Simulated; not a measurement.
These are results of DFT PBE, scalar-relativistic, plane waves, PAW, not measurements. Cutoff 420 eV, Γ-centred meshes of about 0.25 Å⁻¹ or finer for metals and 0.3 Å⁻¹ for insulators (2π included), Gaussian smearing. Collinear spin where magnetic atoms keep a moment. Cell and atoms relax within the symmetry of the start, first on a coarse mesh.

One candidate of a structure search for Fe2S3 was built on the sites of a database cell of Ti3C2 (P6_3/mmc), with a guessed size and parallel starting moments:

```xyz
10
Lattice="3.4028 0.0000 0.0000 -1.7014 2.9469 0.0000 0.0000 0.0000 16.7744" Properties=species:S:1:pos:R:3 pbc="T T T"
Fe    1.7014    0.9823   15.3335
Fe    0.0000    1.9646    6.9463
Fe    1.7014    0.9823    9.8281
Fe    0.0000    1.9646    1.4409
S     0.0000    1.9646   14.1555
S     1.7014    0.9823    5.7683
S     1.7014    0.9823    2.6189
S     0.0000    1.9646   11.0061
S     0.0000    0.0000    0.0000
S     0.0000    0.0000    8.3872
```

Task: Where does the relaxation end?

Result: It goes from P6_3/mmc at 16.8 Å³/atom to P6_3/mmc at 17.1 Å³/atom, with ferromagnetic moments up to 0.9 μB. Conventional cell: a = 3.113 Å, c = 20.385 Å. Fe has 3 S at 2.19 Å and 3 S at 2.46 Å; S on a site of symmetry 3m has 3 Fe at 2.19 Å; around S on a site of symmetry -3m lie 6 Fe at 2.46 Å.

Space group P6_3/mmc (No. 194). a = 3.113 Å, b = 3.113 Å, c = 20.385 Å, α = 90.00°, β = 90.00°, γ = 120.00°
| atom | site | symmetry | x | y | z |
| --- | --- | --- | --- | --- | --- |
| Fe | 4f | 3m. | 0.6667 | 0.3333 | 0.9175 |
| S | 4f | 3m. | 0.3333 | 0.6667 | 0.8565 |
| S | 2a | -3m. | 0.0000 | 0.0000 | 0.0000 |

Task: Compare it with the best structure found for Fe2S3 at this level.

Result: It lies 73 meV/atom above the lowest cell, which is no proven ground state. Space group P6_3/mmc (No. 194), hexagonal, a = 3.289 Å, c = 17.782 Å. Fe is surrounded by 6 S at 2.24–2.35 Å and 1 Fe at 2.77 Å; S on a site of symmetry 3m has 3 Fe at 2.24 Å; S on a site of symmetry -6m2 has 6 Fe at 2.35 Å. Counting S atoms around Fe (those within 1.25 times the shortest such distance or 1.15 times the sum of covalent radii; a plus sign parts nearer from farther groups), the guess's end has Fe 3+3 and the lowest cell has Fe 6. The lowest cell has 16.7 Å³/atom and no gap on its mesh; the guess's end has none either.

No dispersion correction is applied, so the spacing and binding between layers, chains or molecules are poorly described (P6_3/mmc at 17.1 Å³/atom, P6_3/mmc at 16.7 Å³/atom), and this can change margins and order among such cells. No Hubbard U is applied to the 3d shell of Fe. Another magnetic order may lie lower. The guess's end is held by its symmetry and can be a saddle point. Some structure types and database cells were kept out of the candidates from the start, so a known form may be missing.

Timing: 3 of the runs behind this (PBE cell relaxation; inputs of 10 atoms) took 1.7 to 8.5 min of wall time each, on one thread of Arm Neoverse V1. Launch command: `dft run input.yaml --threads 1 --pin off --max-ram 2560MiB --backend cpu --events-out ev --progress --plain --runs-dir out`. The hosts were shared, and the program was a development build.
